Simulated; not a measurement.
# Structure search for NbVS3

Theory: DFT PBE, scalar-relativistic, plane waves, PAW. Settings: cutoff 420 eV, Γ-centred meshes spaced at most about 0.3 Å⁻¹, and about 0.25 Å⁻¹ or finer for metals (2π included), Gaussian smearing. Spin is collinear.

Energies over the elements count from the elements' standard structures at the same level, with no fitted energy shifts.

These are static total energies at zero pressure. Only the structures computed here compete, so a lower one can exist. Weakly bound directions are ill-defined at this level, which has no dispersion term (P4mm), and this can change margins and order among such cells. No Hubbard U is applied to the 3d shell of V. The reference form of S is held partly by dispersion forces, which this level lacks. Another magnetic order may lie lower.

Invented guesses were relaxed alike, and ends that match in structure, energy and magnetic state were merged. ΔE counts from the first row. Coordination counts S atoms around Nb and V (those within 1.25 times the shortest such distance or 1.15 times the sum of covalent radii, 1.27 where that leaves under three; a plus sign parts nearer from farther groups; the shortest distance is added where it exceeds 1.18 times the sum of covalent radii). The ends were matched against large subsets of the Crystallography Open Database and the Materials Project, so a missing match doesn't prove that a structure is unreported.

| # | reached from | type and space group | atoms | Å³/atom | coordination | ΔE (meV/atom) | gap on mesh (eV) | moments | in databases |
| --- | --- | --- | --- | --- | --- | --- | --- | --- | --- |
| 1 | KAgCl3 type (P4mm) | P4mm (No. 99) | 5 | 27.5 | Nb 1+4, V 4 | 0 | 0.00 | parallel, 2.0 μB | no match |
| 2 | HfPbO3 type (Pm-3m) | cubic perovskite, Pm-3m (No. 221) | 5 | 21.7 | Nb 6, V 12 from 3.4 Å | 514 | 0.00 | parallel, 3.2 μB | no match |
| 3 | random cell | cubic perovskite, Pm-3m (No. 221) | 5 | 18.7 | Nb 12 from 3.2 Å, V 6 | 608 | 0.00 | parallel, 2.3 μB, with smaller opposite ones on S | no match |
| 4 | random cell | P4/mmm (No. 123) | 5 | 22.6 | Nb 2+8, V 4 | 1108 | 0.00 | opposed, unequal moments (V +2.3, Nb -1.1 μB) | no match |

The lowest: Space group P4mm (No. 99), tetragonal, a = 4.649 Å, c = 6.371 Å. Around Nb lie 1 S at 2.15 Å, 4 S at 2.51 Å and 4 V at 3.33 Å; V has 4 S at 2.36 Å and 4 Nb at 3.33 Å; S on a site of symmetry 2mm is surrounded by 2 V at 2.36 Å and 2 Nb at 2.51 Å; S on a site of symmetry 4mm is surrounded by 1 Nb at 2.15 Å. Its energy over the elements is −0.53 eV/atom. A negative formation energy is needed for stability but isn't enough: competing phases decide. An observed structure of this formula, if there is one, may be missing.

```cif
data_structure
_symmetry_space_group_name_H-M 'P 1'
_symmetry_Int_Tables_number 1
_cell_length_a 4.6491
_cell_length_b 4.6491
_cell_length_c 6.3710
_cell_angle_alpha 90.000
_cell_angle_beta 90.000
_cell_angle_gamma 90.000
_cell_volume 137.70
loop_
_atom_site_label
_atom_site_type_symbol
_atom_site_fract_x
_atom_site_fract_y
_atom_site_fract_z
_atom_site_occupancy
Nb1 Nb 0.00000 0.00000 0.49718 1
V1 V 0.50000 0.50000 0.41238 1
S1 S 0.50000 0.00000 0.34678 1
S2 S 0.00000 0.00000 0.83483 1
S3 S 0.00000 0.50000 0.34678 1
```

The second: Space group Pm-3m (No. 221), cubic, a = 4.772 Å. Nb has 6 S at 2.39 Å; V has 12 S at 3.37 Å; around S lie 2 Nb at 2.39 Å, 4 V at 3.37 Å and 8 S at 3.37 Å. Counting S atoms around Nb and V, the first has Nb 1+4, V 4 and the second has Nb 6, V 12 from 3.4 Å. Cells relaxed within their symmetry can be saddle points. Some candidate types were left out of the draw beforehand, so a known form may be missing.
